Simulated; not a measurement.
All numbers below come from an electronic-structure code, DFT PBE, scalar-relativistic, plane waves, PAW. The screen uses 420 eV, coarse Γ-centred meshes (up to 0.6 Å⁻¹ on the start cell), Gaussian smearing of 0.2 eV, tolerances of 0.08 eV/Å and 0.8 GPa and 16 steps at most, with the symmetry of each start kept. No spin polarisation. Energies are free energies per atom, good to about 0.1 eV/atom between metallic cells, end volumes are rough, and groups of ends are read at 0.1 Å.

Two unrelaxed guesses for HfC4:

Cell 1.

```xyz
5
Lattice="-2.9242 2.9242 1.8230 2.9242 -2.9242 1.8230 2.9242 2.9242 -1.8230" Properties=species:S:1:pos:R:3 pbc="T T T"
Hf    0.0000    0.0000    0.0000
C     1.1697    3.5090    0.0000
C     0.5848    1.7545    1.8230
C     1.7545   -0.5848    1.8230
C     2.3393    1.1697    0.0000
```

Cell 2.

```xyz
5
Lattice="2.5541 1.4746 3.4155 -2.5541 1.4746 3.4155 0.0000 -2.9492 3.4155" Properties=species:S:1:pos:R:3 pbc="T T T"
Hf    0.0000    0.0000    5.1232
C     0.0000    0.0000    9.2271
C     0.0000    0.0000    1.0193
C     0.0000    0.0000    7.8649
C     0.0000    0.0000    2.3815
```

Problem. Which is lower as given, and which after relaxing?

Solution. As given, cell 2 is lower by 0.97 eV/atom. Relaxed, cell 1 is lower by 0.15 eV/atom, so the order turns round. Cell 1 goes from I4/m at 12.5 Å³/atom to I4/mmm at 10.8 Å³/atom and gains 2.42 eV/atom. Cell 2 goes from R-3m at 15.4 Å³/atom to R-3m at 10.0 Å³/atom and gains 1.29 eV/atom. The closest pair in cell 1 goes from Hf–C and C–C at 2.60 Å to C–C at 1.42 Å. The closest pair in cell 2 goes from C–C at 1.36 Å to C–C at 1.29 Å. At the end: counting C atoms around Hf (those within 1.25 times the shortest such distance or 1.15 times the sum of covalent radii; a plus sign parts nearer from farther groups), cell 1 has Hf 12 and cell 2 has Hf 2+12. Cell 1 holds C–C chains (shortest 1.42 Å); cell 2 holds C–C units of three or more atoms (shortest 1.29 Å). The lowest end among all the guesses of this search lies 0.18 eV/atom under the better of the two.

These runs have no spin–orbit coupling, which can matter for Hf.

Run times: of two of the runs behind this (PBE cell relaxation; inputs of 5 atoms), the shorter took 19 s of wall time and the longer 38 s, on one thread of Intel Xeon Platinum 8488C (Sapphire Rapids). Launch command: `dft run input.yaml --threads 1 --pin off --max-ram 2560MiB --backend cpu --events-out ev --progress --plain --runs-dir out`. The hosts were shared, and the program was a development build.
